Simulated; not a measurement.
LaN in the zincblende structure

Computed with an electronic-structure code (plane waves, PAW, 420 eV cutoff): PBE, scalar-relativistic, no spin polarisation, Γ-centred 10×10×10 mesh, 0.05 eV Gaussian smearing. The datasets are the program's generated set soft_2.

```
La N
1.0
     0.00000    2.80646    2.80646
     2.80646    0.00000    2.80646
     2.80646    2.80646    0.00000
La N
1 1
Direct
  0.00000 0.00000 0.00000
  0.25000 0.25000 0.25000
```

The start was a prototype's sites filled with these elements. The Crystallography Open Database lists the compound in space group Fm-3m (rock salt), so this is a trial structure.

The geometry was relaxed with PBE and stays fixed; the gap of the first row includes a band path, the others are on their meshes. A negative pressure means that the level wants a smaller cell.

```csv
level,k-mesh,gap (eV),P (GPa),f electrons (Löwdin),rough cost (core-min)
PBE,10×10×10,1.17,0.0,0.26,–
LDA,10×10×10,1.00,-5.1,0.26,0.1
r²SCAN,"10×10×10, 500 eV",1.51,-0.4,0.24,0.25
PBE with spin–orbit coupling,10×10×10,1.09,-0.1,0.25,0.5
```

(1) Give the gap and the pressure for HSE06 (6×6×6).

(2) What do the gap and the pressure become under PBEsol (10×10×10)?

Answers:

(1) Gap 2.17 eV, pressure -1.0 GPa; cost of the order of 80 core-seconds.

(2) Gap 1.05 eV, pressure -3.1 GPa; cost about 6 core-seconds.

**Reading the ladder.**

To first order a pressure P at this geometry moves the equilibrium volume by ΔV/V ≈ P/B0, with B0 = 86 GPa from PBE's equation of state: r²SCAN −0.39/86.2 = −0.5 %, about 22.0 Å³/atom; PBEsol −3.08/86.2 = −3.6 %, about 21.3 Å³/atom; LDA −5.07/86.2 = −5.9 %, about 20.8 Å³/atom; HSE06 −1.03/86.2 = −1.2 %, about 21.8 Å³/atom (from 22.10). These are estimates, not relaxations.

The pressures rise from LDA over PBEsol to PBE. The gradient terms favour an uneven density and so weaken the binding; PBEsol's are smaller than PBE's, and LDA has none.

Spin–orbit coupling narrows the gap on the mesh by 0.08 eV: it mixes and splits the levels near the band edges, and the outer parts move into the gap.

HSE06 widens the gap from 1.17 to 2.17 eV (meshes differ): its quarter of short-range exact exchange removes part of the self-interaction that holds occupied states too high in PBE.

Semilocal functionals underestimate band gaps, commonly by a third or more.

The hybrid's mesh is coarser. The hybrid's pressure is less tightly converged. Pressures are a third of the stress tensor's trace; costs are rough, on shared cores (Arm Neoverse N1).
